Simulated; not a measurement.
Theory: DFT PBE, scalar-relativistic, plane waves, PAW. Settings: cutoff 420 eV, Γ-centred meshes spaced at most about 0.3 Å⁻¹, and about 0.25 Å⁻¹ or finer for metals (2π included), Gaussian smearing. No spin polarisation.

Each guess is relaxed in cell and atoms at zero pressure, on a coarse mesh first where it starts far from rest and then on a converged one. The steps can't lower the symmetry of the start, but it can rise. Energies are static (0 K, no zero-point motion).

Two unrelaxed guesses for La₃Y₂F:

Guess 1.

```xyz
6
Lattice="3.5933 0.0000 0.0000 0.0000 3.5933 0.0000 0.0000 0.0000 11.0135" Properties=species:S:1:pos:R:3 pbc="T T T"
La    1.7966    1.7966    2.0015
La    1.7966    1.7966    5.5068
La    1.7966    1.7966    9.0120
Y     0.0000    0.0000    3.7367
Y     0.0000    0.0000    7.2769
F     0.0000    0.0000    0.0000
```

Guess 2.

```xyz
6
Lattice="6.5367 0.0000 0.0000 -3.2684 5.6610 0.0000 0.0000 0.0000 4.2636" Properties=species:S:1:pos:R:3 pbc="T T T"
La    1.6342    2.8305    2.1318
La    3.2684    0.0000    2.1318
La   -1.6342    2.8305    2.1318
Y     3.2684    1.8870    0.0000
Y     0.0000    3.7740    0.0000
F     0.0000    0.0000    0.0000
```

Problem. Where do they end, and which end is lower?

Solution. Guess 1 ends lower, by 0.94 eV/atom. Guess 1: P4/mmm at 23.7 Å³/atom → P4/mmm at 30.1 Å³/atom; Guess 2: P6/mmm at 26.3 Å³/atom → P6/mmm at 37.5 Å³/atom. Counting La or Y atoms around F (for each partner element, those within 1.25 times its shortest distance or 1.15 times the sum of covalent radii, where it is the nearest in units of that sum or under 1.3; the shortest distance is added where it is long for a bond), the end of guess 1 has F 8 and the end of guess 2 has F 6 from 3.8 Å. End of guess 1. Conventional cell: a = 3.518 Å, c = 14.599 Å. Around La on a site of symmetry 4/mmm lie 4 La at 3.52 Å and 8 Y at 3.71 Å; Y is surrounded by 4 Y at 3.52 Å and 8 La at 3.70–3.71 Å; F has 8 La at 3.08 Å and 4 F at 3.52 Å; 1 more site not described. End of guess 2. Conventional cell: a = 6.556 Å, c = 6.041 Å. La has 4 La at 3.28 Å and 4 Y at 3.56 Å; Y has 6 La at 3.56 Å, 3 Y at 3.79 Å and 3 F at 3.79 Å; around F lie 6 Y at 3.79 Å (long contacts).

Ends held by symmetry can be saddle points.
